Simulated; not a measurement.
# SiO₂ at a changed volume: ¹⁷O nuclear quadrupole resonance

Cell: a diffraction structure from the COD, relaxed with PBE at fixed cell and then changed (volume scaled by 1.06, ions relaxed).

```cif
data_SiO2
_symmetry_space_group_name_H-M 'P3_221'
_symmetry_Int_Tables_number 154
_cell_length_a 5.0128
_cell_length_b 5.0128
_cell_length_c 5.5145
_cell_angle_alpha 90.000
_cell_angle_beta 90.000
_cell_angle_gamma 120.000
loop_
_atom_site_label
_atom_site_type_symbol
_atom_site_symmetry_multiplicity
_atom_site_Wyckoff_symbol
_atom_site_fract_x
_atom_site_fract_y
_atom_site_fract_z
Si Si 3 a 0.4761 0.0000 0.6667
O O 6 c 0.4144 0.2567 0.7939
```

One atom of each set is listed.

Method: Kohn–Sham DFT, PBE, plane waves and PAW, scalar-relativistic, 420 eV cutoff, Γ-centred 7×7×6 k-points, Fermi–Dirac smearing 0.02 eV.

¹⁷O: I = 5/2, Q = -25.58 mb (year-2017 value). Static lattice, zero field.

Task: The simulated lines lie at 0.944, 1.82 MHz. What are |C_Q|, η and |V_zz| at O?

Result: For I = 5/2 and η = 0 the lines are 3|C_Q|/20 and twice that; η pulls their ratio below 2. Here |C_Q| = 6.09 MHz, η = 0.18 and |V_zz| = 9.85 × 10²¹ V/m². The calculation gives V_zz positive; the lines don't show the sign. The site has 2 Si at 1.63 Å, angle 146°.

At O V_zz runs parallel to the line that joins its two neighbours (within 1°).

The run behind this (9 atoms in its input) took 27 s of wall time on 4 threads of Intel Xeon Platinum 8259CL (Skylake/Cascade Lake), with a peak memory of 0.57 GiB. Launch command: `dft run input.yaml --threads 4 --pin off --max-ram 8192MiB --backend cpu --events-out ev --progress --plain --runs-dir out`. The host was shared, so the time is rough. The program was a development build.
